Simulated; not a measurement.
## Where the states of AgI lie

```xyz
2
Lattice="0.0000 3.0789 3.0789 3.0789 0.0000 3.0789 3.0789 3.0789 0.0000" Properties=species:S:1:pos:R:3 pbc="T T T"
Ag    0.0000    0.0000    0.0000
I     3.0789    3.0789    3.0789
```

The conventional cell has a = 6.158 Å, b = 6.158 Å, c = 6.158 Å, α = 90.00°, β = 90.00°, γ = 90.00°. Around Ag (atom 1) lie 6 I at 3.08 Å. Around I (atom 2) lie 6 Ag at 3.08 Å.

The cell was built from the rocksalt type and relaxed in the same program, and has space group Fm-3m; it needn't be a known or the stable phase.

Spin–orbit coupling is left out, though it moves levels of the heavy atoms by tenths of an eV or more.

All numbers below come from DFT, PBE, all-electron LAPW, scalar-relativistic.

The runs use a Γ-centred 11×11×11 k mesh, Fermi–Dirac smearing of 0.08 eV, basis error target 0.25 meV/atom, no spin polarisation.

States per eV and cell, averaged over 0.6 eV, from -12.9 to 5.5 eV, with energies (bin centres) from the valence-band top; empty bins are left out. The partial columns, the largest 4 alone, are projections on Löwdin-orthogonalised atomic shells (those that the program's projection atoms carry: the occupied ones and, for some elements, an empty d or f shell; other empty shells have no column), summed over atoms of an element. Weights on diffuse s and p shells depend on that basis and aren't pure angular character.

| E (eV) | total | Ag 4d | I 5p | I 5s | Ag 5s |
| --- | --- | --- | --- | --- | --- |
| -12.7 | 0.65 | 0.00 | 0.00 | 0.55 | 0.10 |
| -12.1 | 2.68 | 0.05 | 0.01 | 2.55 | 0.07 |
| -4.9 | 0.22 | 0.04 | 0.13 | 0.00 | 0.05 |
| -4.3 | 2.43 | 0.73 | 1.36 | 0.01 | 0.32 |
| -3.7 | 6.06 | 3.83 | 2.14 | 0.01 | 0.05 |
| -3.1 | 7.81 | 7.49 | 0.28 | 0.02 | 0.01 |
| -2.5 | 3.54 | 2.47 | 0.79 | 0.04 | 0.23 |
| -1.9 | 1.93 | 0.70 | 1.10 | 0.02 | 0.08 |
| -1.3 | 2.10 | 0.57 | 1.44 | 0.01 | 0.05 |
| -0.7 | 1.69 | 0.47 | 1.17 | 0.01 | 0.02 |
| -0.1 | 0.89 | 0.25 | 0.63 | 0.00 | 0.00 |
| 1.1 | 0.10 | 0.00 | 0.01 | 0.00 | 0.09 |
| 1.7 | 0.28 | 0.00 | 0.04 | 0.01 | 0.20 |
| 2.3 | 0.48 | 0.00 | 0.09 | 0.02 | 0.31 |
| 2.9 | 0.95 | 0.01 | 0.22 | 0.03 | 0.56 |
| 3.5 | 1.16 | 0.01 | 0.22 | 0.03 | 0.54 |
| 4.1 | 0.36 | 0.00 | 0.06 | 0.00 | 0.13 |
| 4.7 | 0.75 | 0.00 | 0.05 | 0.00 | 0.10 |
| 5.3 | 1.05 | 0.00 | 0.04 | 0.00 | 0.06 |

(1) Which of the resolved shells contributes most in the top eV of the valence band?

(2) Where is the centre of the filled Ag 4d states between -14 eV and the top of the filled states?

Answers

(1) I 5p, with 70 % of all states there; Ag 4d follows with 28 %.

(2) -2.96 eV from the valence-band top.

The run behind this (2 atoms in its input) took 33 s (wall time) on one thread of Arm Neoverse V2, with a peak memory of 0.44 GiB. Command: `dft run input.yaml --threads 1 --pin off --max-ram 2048MiB --backend cpu --events-out ev --progress --plain --runs-dir out`. The host was shared with other jobs. The program was a development build.
